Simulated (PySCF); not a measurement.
F2BH, in a box:

```xyz
4
Lattice="12.0000 0.0000 0.0000 0.0000 11.0000 0.0000 0.0000 0.0000 11.0000" Properties=species:S:1:pos:R:3 pbc="T T T"
F     7.1140    6.1841    4.9839
B     6.0228    5.7067    5.3654
F     4.8512    6.2984    4.9625
H     5.9118    4.7866    6.1573
```

The cell isn't the ideal one: atoms moved at random, drawn with an rms of 0.05 Å.

Base run:

```yaml
Program: PySCF 2.14.0
Functional: HLE16
Potentials_or_basis: cc-pvdz (all-electron)
k_mesh: 1 × 1 × 1
Occupations: fixed
Spin: no spin polarisation
```

Its results: gap between the frontier levels 8.56 eV.

**Question.** After a change of settings the same cell gave: gap between the frontier levels 7.89 eV. Which change was it?
A. functional from HLE16 to LC-wPBE; dispersion from none to D3(BJ)
B. functional from HLE16 to PBE0; dispersion from none to D3
C. functional from HLE16 to PBE
D. functional from HLE16 to SOGGA11

**Answer.** D.

Caveats: this is a molecule in a periodic box at the Γ point, so its band gap is the HOMO-LUMO gap; the basis of atomic orbitals isn't converged, which shifts pressures, moduli and gaps.

Time and hardware: 5 timed runs behind this (inputs of 4 atoms) took 11 to 96 s of wall time each (median 13 s), on 2 threads of Intel Xeon at 2.5 GHz (Skylake/Cascade Lake). The hosts were shared with other jobs.
